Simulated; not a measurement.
## HoTe₂ (fluorite structure)

Method: PBEsol, scalar-relativistic; collinear spin; PAW, 420 eV, 8×8×8 k-mesh, Gaussian smearing of 0.05 eV; PAW files: the program's generated set soft_2.

```
Ho Te
1.0
     0.00000    3.63894    3.63894
     3.63894    0.00000    3.63894
     3.63894    3.63894    0.00000
Ho Te
1 2
Direct
  0.00000 0.00000 0.00000
  0.25000 0.25000 0.25000
  0.75000 0.75000 0.75000
```

This is a trial structure made by placing the elements on a prototype's sites, so it needn't be the stable form.

Magnetic state: ferromagnetic, site spin moments Ho 3.61 μB.

Which orbitals carry the states at the Fermi level, and how many states are there?

Within 0.1 eV of it: Te 5p 57 %, Ho 4f 28 %, Ho 5d 14 % (shares among the projected shells). The density of states at the Fermi level is about 4.4 states/eV per cell, averaged over 0.3 eV.

Density of states (tetrahedra, averaged over 0.4 eV; states/eV per cell of 3 atoms; energy in eV from the Fermi level):

| E (eV) | DOS |
| --- | --- |
| -4.85 | 0.0 |
| -4.45 | 0.7 |
| -4.05 | 1.2 |
| -3.65 | 2.2 |
| -3.25 | 11.7 |
| -2.85 | 5.8 |
| -2.45 | 9.0 |
| -2.05 | 2.0 |
| -1.65 | 2.1 |
| -1.25 | 2.5 |
| -0.85 | 2.8 |
| -0.45 | 9.2 |
| -0.05 | 4.7 |
| 0.35 | 7.5 |
| 0.75 | 3.0 |
| 1.15 | 0.7 |
| 1.55 | 0.3 |
| 1.95 | 0.6 |
| 2.35 | 2.0 |
| 2.75 | 4.4 |
| 3.15 | 2.6 |
| 3.55 | 0.7 |
| 3.95 | 2.2 |
| 4.35 | 2.8 |
| 4.75 | 2.9 |
| 5.15 | 3.0 |
| 5.55 | 3.3 |
| 5.95 | 3.8 |

Without a U the open 4f shell is pinned at the Fermi level, an artefact: in the real crystal it splits into occupied and empty levels away from it, and its large orbital moment is missing here. These numbers lack spin–orbit coupling. The run wasn't fully tested for a lower electronic state. Site moments are of spin, integrated over atomic spheres. No antiparallel order was tried.

A lower state of the open shells can't be excluded, and forces and pressures are less sure for it.

The run behind this (3 atoms in its input, 2 SCF iterations) took 15 s (wall time) on 4 threads (processor not recorded). Command: `dft run input.yaml --threads 4 --pin off --max-ram 4096MiB --backend cpu --events-out ev --progress --plain --runs-dir out`. The program was a development build.
